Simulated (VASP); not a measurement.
## MgTe (strained rocksalt), PBE single-point calculation: the unnamed code's output and VASP's

```cif
data_structure
_symmetry_space_group_name_H-M 'P 1'
_symmetry_Int_Tables_number 1
_cell_length_a 4.3143
_cell_length_b 4.3143
_cell_length_c 4.2079
_cell_angle_alpha 60.813
_cell_angle_beta 60.813
_cell_angle_gamma 58.374
_cell_volume 55.32
loop_
_atom_site_label
_atom_site_type_symbol
_atom_site_fract_x
_atom_site_fract_y
_atom_site_fract_z
_atom_site_occupancy
Mg1 Mg 0.00000 0.00000 0.00000 1
Te1 Te 0.50000 0.50000 0.50000 1
```

The unnamed code printed

```
SCF 1 converged in 6 iterations: F = -8905.371068 eV  dr2 = 1.44e-9
  greatest PAW one-centre occupation: 1.000 electrons in one spin orbital (limit 2), on the Mg atom at site 0 (counted from 0), in its partial waves of l = 0
NSCF: frozen V_eff on 7 k-points
SCF converged after 6 iterations
Free energy (F): -8905.371068 eV
Harris-Foulkes:  -8905.371068 eV  (|F-HF|=2.13e-10)
Internal energy: -8905.371059 eV  (E = F + TS)
E sigma→0 (E₀):  -8905.371063 eV
Entropy (-TS):   -0.000009 eV (-0.005 meV/atom)
Fermi energy:    7.293320 eV
--- Per-component energies (eV) ---
  E_band       = -616.097754
  E_kinetic    = 256.237215
  E_local      = -2857.360125  (includes V_loc(G=0)·N_el)
  E_nonlocal   = -214.484971
  E_hartree    = 1375.881566
  E_xc         = -153.263337
  E_vxc        = -141.595323  (∫ρ·V_xc dr)
  E_paw        = -4956.100921  (= ΣΔE_a)
  E_vpaw       = -410.659035  (= ΣTr[D̂ρ^β])
  E_aug_tail   = -0.000178  (compensation charges beyond the density's cutoff)
  E_ewald      = -2356.280307
  E_smearing   = -0.000009  (= −TS)
  E_closure    = 0.000000  (closes the sum)
  Σ components = -8905.371068   (vs F -8905.371068, Δ=0.00e0)
--- Forces (eV/Å), atoms counted from 1 ---
  atom   1  Mg    -0.00000000     0.00000000     0.00000000
  atom   2  Te     0.00000000    -0.00000000    -0.00000000
  max |Σ_I F_I| component: 2.48e-29 eV/Å
--- Stress (GPa, compression-positive) ---
       -0.567909       0.000000       0.000000
        0.000000      -0.567909       0.000000
        0.000000       0.000000      -2.936502
  P = ⅓ Tr σ = -1.3574 GPa (-13.574 kbar)
--- Band table (eV; the first three rows and the last of 59) ---
  k-point 0: bands = ["-69.1277", "-35.8883", "-35.8767", "-35.8767", "-28.6161", "-28.6057", "-28.6043", "-28.5982", "-28.5982", "-4.1150", "6.9466", "6.9466", "7.2007", "8.9299", "12.8518", "13.2494", "13.2494"]
  k-point 1: bands = ["-69.1277", "-35.8883", "-35.8768", "-35.8767", "-28.6161", "-28.6055", "-28.6042", "-28.5981", "-28.5981", "-3.9967", "5.8410", "6.8944", "7.0200", "9.8420", "12.8319", "12.9920", "13.4233"]
  k-point 2: bands = ["-69.1276", "-35.8884", "-35.8770", "-35.8768", "-28.6160", "-28.6052", "-28.6039", "-28.5979", "-28.5977", "-3.6773", "4.2117", "6.7767", "6.7825", "10.3510", "12.1042", "12.6407", "13.3304"]
  k-point 58: bands = ["-69.1276", "-35.8889", "-35.8769", "-35.8769", "-28.6153", "-28.6062", "-28.6049", "-28.5963", "-28.5963", "-2.9147", "3.2321", "5.4814", "5.4814", "7.6447", "10.3848", "16.8828", "16.8828"]
```

The two codes use different PAW datasets and cutoffs. VASP's cell holds 8 valence electrons and the unnamed code's 26. The unnamed code's stress includes a Pulay correction; VASP's doesn't.

**Question.** What does VASP give for the same cell and level of theory?

**Answer.** gap between bands v and c 0.18 eV; least direct gap 1.72 eV; pressure -1.4 GPa.

From OUTCAR

```
k-points           NKPTS =     59   k-points in BZ     NKDIM =     59   number of bands    NBANDS=     11

   NELECT =       8.0000    total number of electrons

   dimension x,y,z NGX =    32 NGY =   32 NGZ =   32
   dimension x,y,z NGXF=    64 NGYF=   64 NGZF=   64

  energy-cutoff  :      520.00
  volume of cell :       55.32
      direct lattice vectors                 reciprocal lattice vectors
     0.000000000  2.975404279  3.124174493    -0.168044391  0.168044391  0.160042277
     2.975404279  0.000000000  3.124174493     0.168044391 -0.168044391  0.160042277
     2.975404279  2.975404279  0.000000000     0.168044391  0.168044391 -0.160042277

 k-points in reciprocal lattice and weights: KPOINTS created by Atomic Simulation Env
   0.00000000  0.00000000  0.00000000       0.002
   0.12500000  0.00000000  0.00000000       0.016
   0.25000000  0.00000000  0.00000000       0.016
   0.37500000 -0.00000000  0.00000000       0.016
   0.50000000  0.00000000  0.00000000       0.008
   0.12500000  0.12500000  0.00000000       0.004
   0.25000000  0.12500000  0.00000000       0.016
   0.37500000  0.12500000  0.00000000       0.016
   ...

 E-fermi :   4.3146

 k-point     1 :       0.0000    0.0000    0.0000
  band No.  band energies     occupation
      1      -7.0799      2.00000
      2       3.9789      2.00000
      3       3.9789      2.00000
      4       4.2336      1.96588
      5       5.9496      0.00000
      6       9.8577      0.00000
      7      10.2537      0.00000
      8      10.2537      0.00000
      9      11.5023      0.00000
     10      11.8539      0.00000
     11      12.5346      0.00000

 k-point     2 :       0.1250    0.0000    0.0000
  band No.  band energies     occupation
      1      -6.9618      2.00000
      2       2.8694      2.00000
      3       3.9268      2.00000
      4       4.0526      2.00000
      5       6.8640      0.00000
      6       9.8439      0.00000
      7       9.9981      0.00000
      8      10.4263      0.00000
      9      10.8010      0.00000
     10      11.1640      0.00000
     11      11.9392      0.00000

 k-point     3 :       0.2500    0.0000    0.0000
  band No.  band energies     occupation
      1      -6.6423      2.00000
      2       1.2376      2.00000
      3       3.8094      2.00000
      4       3.8155      2.00000
      5       7.3724      0.00000
      6       9.1122      0.00000
      7       9.6444      0.00000
      8      10.3450      0.00000
      9      11.4872      0.00000
     10      11.7479      0.00000
     11      11.7529      0.00000

 k-point     4 :       0.3750   -0.0000    0.0000
  band No.  band energies     occupation
      1      -6.2536      2.00000
      2      -0.0207      2.00000
      3       3.6035      2.00000
      4       3.7215      2.00000
      5       7.2533      0.00000
      6       8.5602      0.00000
      7       8.9275      0.00000
      8      10.1547      0.00000
      9      12.7488      0.00000
     10      13.2562      0.00000
     11      13.4316      0.00000

 k-point     5 :       0.5000    0.0000    0.0000
  band No.  band energies     occupation
      1      -6.0615      2.00000
      2      -0.5126      2.00000
      3       3.5259      2.00000
      4       3.6869      2.00000
      5       7.1691      0.00000
      6       8.3803      0.00000
      7       8.6785      0.00000
      8       9.9543      0.00000
      9      13.9788      0.00000
     10      14.9784      0.00000
     11      15.2366      0.00000

 k-point     6 :       0.1250    0.1250    0.0000
  band No.  band energies     occupation
      1      -6.9366      2.00000
      2       3.0980      2.00000
      3       3.6899      2.00000
      4       3.6899      2.00000
      5       7.1491      0.00000
      6       9.1837      0.00000
      7       9.2856      0.00000
      8      10.8423      0.00000
      9      10.8423      0.00000
     10      12.7174      0.00000
     11      12.9525      0.00000

 k-point     7 :       0.2500    0.1250    0.0000
  band No.  band energies     occupation
      1      -6.6962      2.00000
      2       1.8193      2.00000
      3       3.4683      2.00000
      4       3.5177      2.00000
      5       7.4788      0.00000
      6       8.7496      0.00000
      7       9.2575      0.00000
      8      10.8147      0.00000
      9      11.6154      0.00000
     10      12.4472      0.00000
     11      12.6672      0.00000

 k-point     8 :       0.3750    0.1250    0.0000
  band No.  band energies     occupation
      1      -6.3284      2.00000
      2       0.5010      2.00000
      3       3.1551      2.00000
      4       3.3772      2.00000
      5       7.3574      0.00000
      6       8.4079      0.00000
      7       9.8951      0.00000
      8      10.5277      0.00000
      9      11.6861      0.00000
     10      13.4432      0.00000
     11      13.7791      0.00000

 ...

  Total       -0.2162870     -0.2162870     -1.0335738      0.0000000      0.0000000      0.0000000
  in kB       -6.2644609     -6.2644609    -29.9360726      0.0000000      0.0000000      0.0000000
  external PRESSURE =     -14.1549981 kB  Pullay stress =       0.0000000 kB

 POSITION                                       TOTAL-FORCE (eV/Angst)
 -----------------------------------------------------------------------------------
      0.00000      0.00000      0.00000         0.000000      0.000000     -0.000000
      2.97540      2.97540      3.12417        -0.000000     -0.000000      0.000000
 -----------------------------------------------------------------------------------
    total drift:                               -0.000000     -0.000000      0.000000

  FREE ENERGIE OF THE ION-ELECTRON SYSTEM (eV)
  ---------------------------------------------------
  free  energy   TOTEN  =        -6.2500821934 eV

  energy  without entropy=       -6.2500677170  energy(sigma->0) =       -6.25007496
```

Run time: the PBE single point behind this (2 atoms in its input) took 26 s (wall time) on one MPI rank of Intel Xeon Platinum 8488C. Launch command: `mpirun -np 1 vasp_std`. The host was shared with other jobs, which can slow a run.
